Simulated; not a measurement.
# ThP (rocksalt structure)

Level of theory: DFT, r²SCAN, scalar-relativistic, no spin polarisation; plane waves to 500 eV with PAW datasets, Γ-centred 10×10×10 mesh, 0.05 eV Gaussian smearing. The datasets are the program's generated set soft_2.

```cif
data_structure
_symmetry_space_group_name_H-M 'P 1'
_symmetry_Int_Tables_number 1
_cell_length_a 4.1499
_cell_length_b 4.1499
_cell_length_c 4.1499
_cell_angle_alpha 60.000
_cell_angle_beta 60.000
_cell_angle_gamma 60.000
_cell_volume 50.53
loop_
_atom_site_label
_atom_site_type_symbol
_atom_site_fract_x
_atom_site_fract_y
_atom_site_fract_z
_atom_site_occupancy
Th1 Th 0.50000 0.50000 0.50000 1
P1 P 0.00000 0.00000 0.00000 1
```

The start was a prototype's sites filled with these elements; the Crystallography Open Database holds the compound in this structure.

* Space group: Fm-3m (No. 225)
* Volume: 25.27 Å³/atom
* Bader charges: Th 1.90; P -1.90 e
* Formation energy from the elements (0 K, uncorrected): -1.73 eV/atom
* Bulk modulus (Birch–Murnaghan): 116 GPa
* Pressure derivative B0′: 4.2

Fill in the band gap (r²SCAN).

zero (metallic).

What does r²SCAN give for the f electrons (orthogonalised atomic orbitals)?

Th 0.55.

The calculation's cell holds 17 valence electrons, an odd number. Without magnetic order each band takes two, so one stays part-filled and the crystal must be a metal. (Only strong correlation, outside this picture, could make a Mott insulator of it.) A formal count (Th⁴⁺, P³⁻) leaves 1 electron a formula unit beyond the anions' closed shells. It goes into the bands above the anion p states, which fits the metal found.

**The experiment.** The Crystallography Open Database holds a cell as deposited of cubic ThP (space group Fm-3m), temperature not stated (1971): a = 5.832 Å, 24.80 Å³/atom.

**Comparison.** The computed cell (5.869 Å, 25.27 Å³/atom) differs from the database's by +1.9 % in volume, about +0.6 % in length. The static lattice lacks zero-point motion and thermal expansion, roughly 0.4 to 1.1 % in volume at 300 K (room temperature assumed) by Grüneisen's rule, γ·3k_BT/(B0·V0) with γ of 1 to 2.5, so this level's own overestimate is larger than the figure, nearer 2.3 to 2.9 %. Spin–orbit coupling, left out, also moves the volume of such heavy elements' compounds.

Scalar-relativistic only: spin–orbit splittings of the heavy atoms' levels are missing. Spin polarisation wasn't tried.

Time and hardware: 6 of the runs behind this (r2SCAN single point; inputs of 2 atoms) took 2.6 to 9.6 s of wall time each (median 2.8 s), on 2 threads (processor not recorded). The program was a development build.
